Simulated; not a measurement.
Put SiO2 in Pnma (No. 62): Si on 4c; O on 4c and 4c. A trial structure of SiO2 was built thus: 3-, 6-connected net, the two elements on its two kinds of vertex.

Method: DFT PBE, scalar-relativistic, plane waves, PAW. Cutoff 420 eV, Γ-centred mesh, Gaussian smearing, no spin polarisation.

Formation energies are uncorrected and refer to the elements' standard structures at the same level (O₂ as a molecule).

**Question.** Which cell and coordinates does it relax to?

**Answer.**

Space group Pnma (No. 62). a = 8.767 Å, b = 2.693 Å, c = 4.425 Å, α = 90.00°, β = 90.00°, γ = 90.00°
```
atom  site  symmetry       x       y       z
  Si    4c       .m.  0.6354  0.2500  0.0414
   O    4c       .m.  0.7744  0.2500  0.3385
   O    4c       .m.  0.4659  0.2500  0.7901
```

Around Si lie 6 O at 1.78–1.86 Å; O on its first site has 3 Si at 1.79–1.80 Å; around O on its second site lie 3 Si at 1.78–1.86 Å. Another local minimum with the same sites may exist.

**Question.** And its energy and gap?

**Answer.** The formation energy is −2.541 eV/atom and the gap on the 4×8×6 mesh of the 12-atom cell is 5.62 eV. It lies below the elements, which doesn't yet make it stable against other compounds or structures.

The last run used Gaussian smearing of 0.02 eV. Kohn–Sham gaps at this level usually fall short of measured ones. A structure relaxed within its symmetry needn't be a true minimum.

Wall-clock times with 12 atoms in the input, where recorded: PBE single point, 7.8 s; PBE cell relaxation (2 runs), 63 s to 2.1 min each. They ran on one thread of Arm Neoverse V1. Launch command: `dft run input.yaml --threads 1 --pin off --max-ram 2560MiB --backend cpu --events-out ev --progress --plain --runs-dir out`. The times give a sense of scale, and aren't a controlled comparison. The hosts were shared with other jobs. The program was a development build.
